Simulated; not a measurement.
Relaxed sheet of Sc2CS2 (a trial structure of the M2XT2 hcp type), cell area A = 11.571 Å²:

```
CELL_PARAMETERS angstrom
3.65535 0.00000 0.00000
-1.82767 3.16562 0.00000
0.00000 0.00000 36.32043
ATOMIC_POSITIONS crystal
Sc 0.33333 0.66667 0.50135
Sc 0.66667 0.33333 0.43476
C 0.00000 0.00000 0.46806
S 0.00000 0.00000 0.53638
S 0.00000 0.00000 0.39973
```

The calculation used an electronic-structure code, DFT PBE+D3(BJ), scalar-relativistic, plane waves, PAW. Plane waves to 420 eV, a k mesh through Γ of 9×9×1 on the computed 5-atom cell and Gaussian smearing (0.02 eV); no spin polarisation. The sheet is isolated along c (Coulomb cut-off).

Under biaxial strain, atoms relaxed, stress positive in compression; ΔE is the free energy at this smearing, of which the stress is the derivative:

```
strain (%)  σxx (N/m)  σyy (N/m)  ΔE (meV/cell) thickness (Å)
        -2      3.622      3.622          50.53          5.037
        +2     -3.207     -3.207          48.03          4.898
```

Task: Which in-plane elastic constants follow from the stresses?

Result: With εxx = εyy = ε the tension along x is (C11 + C12)ε. The central difference gives C11 + C12 = (3.622 − (-3.207))/0.04 = 170.7 N/m and C22 + C12 = 170.7 N/m. The layer modulus for a change of area, (C11 + C22 + 2C12)/4, is 85.4 N/m.

Task: Do the energies agree?

Result: The second difference [ΔE(−ε) + ΔE(+ε)]/(A·ε²) = (50.53 + 48.03) meV/(11.571 Å² × 0.0004) × 16.02 N/m per eV/Å² = 341.1 N/m should equal C11 + C22 + 2C12 = 341.4 N/m; they differ by 0.1 %, so the two routes agree. The stress in compression and in tension differ in size because of the third-order constants.

Task: The unstrained thickness between the outer atoms is 4.963 Å. How does it respond?

Result: d ln t/dε = (4.898 − 5.037)/(4.963 × 0.04) = -0.70: the sheet thins as it is stretched, as its bonds turn towards the plane.

Task: The gap on the k mesh is 1.394 eV at −2 %, 1.436 eV unstrained and 1.456 eV at +2 %. What is its slope?

Result: On the stretched side 10 meV a percent, on the compressed side 21 meV a percent.

Wall times with 5 atoms in the input, where recorded: PBE+D3(BJ) cell relaxation, 15 s; PBE+D3(BJ) relaxation (5 runs), 24 to 41 s each. They ran on one thread (processor not recorded). This isn't a like-for-like benchmark. The program was a development build.
